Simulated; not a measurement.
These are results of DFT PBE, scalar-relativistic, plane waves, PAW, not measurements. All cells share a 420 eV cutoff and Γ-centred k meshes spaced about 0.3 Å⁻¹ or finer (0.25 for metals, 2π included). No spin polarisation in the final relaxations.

These are static total energies at zero pressure. All come from trial cells, and lower structures may exist.

Problem. Which of these relaxed structures of Hf3F2 is the lowest in energy?
1. Space group I4/mmm (No. 139), tetragonal, a = 3.319 Å, c = 15.071 Å. Hf on a site of symmetry 4mm has 4 F at 2.35 Å and 8 Hf at 3.16–3.32 Å; Hf on a site of symmetry 4/mmm is surrounded by 12 Hf at 3.16–3.32 Å; around F lie 4 Hf at 2.35 Å and 4 F at 2.35 Å.
2. Space group P-3m1 (No. 164), trigonal, a = 3.209 Å, c = 10.495 Å. Hf on a site of symmetry 3m is surrounded by 3 F at 2.29 Å and 9 Hf at 3.08–3.21 Å; Hf on a site of symmetry -3m has 12 Hf at 3.08–3.21 Å; F is surrounded by 3 Hf at 2.29 Å.

Solution. 2. It has space group P-3m1 (No. 164); the next, 1, with space group I4/mmm (No. 139), lies 124 meV/atom higher. Counting F atoms around Hf (those within 1.25 times the shortest such distance or 1.15 times the sum of covalent radii; the shortest distance is added where it is long for a bond; a slash parts the counts of unlike sites), the lowest has Hf 3/6 from 4.2 Å and the next has Hf 4/8 from 4.1 Å.

Weakly bound directions are ill-defined at this level, which has no dispersion term (P-3m1), and this can change margins and order among such cells. These runs have no spin–orbit coupling, which can matter for Hf. With atoms moved at random, P-3m1 came back. Without a clear test, and held by symmetry: I4/mmm. Some candidate types were left out of the draw beforehand, so a known form may be missing.

Run times: 4 of the runs behind this (PBE cell relaxation; inputs of 5 atoms) needed 34 s to 11 min of wall time each, on one thread of Intel Xeon at 2.5 GHz (Skylake/Cascade Lake). Launch command: `dft run input.yaml --threads 1 --pin off --max-ram 2560MiB --backend cpu --events-out ev --progress --plain --runs-dir out`. The hosts were shared, and the program was a development build.
